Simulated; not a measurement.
Zincblende KBr, relaxed with r2SCAN. The symmetry is F-43m (No. 216, cubic); conventional cell a = 7.377 Å, 50.17 Å³ an atom. K is surrounded by 4 Br at 3.19 Å; Br is surrounded by 4 K at 3.19 Å.

3 runs of a PAW code on this cell differ in the functional (and in the settings that go with it). Levels are in eV from each run's valence top; v1 is the last filled band, c1 the first empty one.

Run A, mean stress 0.0 GPa (compression positive):

| point | v4 | v3 | v2 | v1 | c1 | c2 |
| --- | --- | --- | --- | --- | --- | --- |
| Γ | -11.57 | -0.02 | -0.02 | -0.02 | 4.84 | 9.35 |
| X | -11.29 | -0.42 | -0.02 | -0.02 | 6.52 | 7.77 |
| U | -11.30 | -0.32 | -0.14 | -0.01 | 6.78 | 7.78 |
| L | -11.36 | -0.38 | 0.00 | 0.00 | 7.17 | 7.49 |

Run B, mean stress 0.0 GPa (compression positive):

| point | v4 | v3 | v2 | v1 | c1 | c2 |
| --- | --- | --- | --- | --- | --- | --- |
| Γ | -12.86 | -0.01 | -0.01 | -0.01 | 7.93 | 12.97 |
| X | -12.57 | -0.47 | -0.03 | -0.03 | 9.71 | 11.00 |
| U | -12.58 | -0.35 | -0.15 | -0.02 | 10.00 | 10.99 |
| L | -12.65 | -0.42 | 0.00 | 0.00 | 10.29 | 10.74 |

Run C, mean stress +1.1 GPa (compression positive):

| point | v4 | v3 | v2 | v1 | c1 | c2 |
| --- | --- | --- | --- | --- | --- | --- |
| Γ | -14.31 | -0.01 | -0.01 | -0.01 | 11.27 | 17.18 |
| X | -14.03 | -0.53 | -0.04 | -0.04 | 12.97 | 14.56 |
| U | -14.03 | -0.40 | -0.18 | -0.02 | 13.29 | 14.53 |
| L | -14.11 | -0.48 | 0.00 | 0.00 | 13.77 | 14.12 |

**Question.** Match the runs to r2SCAN, DDH-PBE0, Hartree-Fock.

**Answer.** A is r2SCAN, B is DDH-PBE0, C is Hartree-Fock. In order of the gap: r2SCAN 4.84, DDH-PBE0 7.93, Hartree-Fock 11.27 eV.

No spin polarisation and no zero-point or thermal motion; the cell was built from a prototype and may be hypothetical.

Spin-orbit coupling is left out.

The stress of a hybrid is loosely converged in these runs.

The meshes of the hybrids are coarse, so their gaps aren't converged to the digits shown.

Run times: 7 timed runs behind this (inputs of 2 atoms) needed 4.7 to 69 s of wall time each (median 16 s), on 2 threads of Arm Neoverse N1. Among them: PBE band structure, 4.7 s; r2SCAN single point, 6.6 s; PBE relaxation, 8.3 s; r2SCAN relaxation, 17 s. Launch command: `dft run input.yaml --threads 2 --pin off --max-ram 2211MiB --backend cpu --events-out ev --progress --plain --runs-dir out`. Each time covers all that its run computed. The hosts were shared, and the program was a development build.
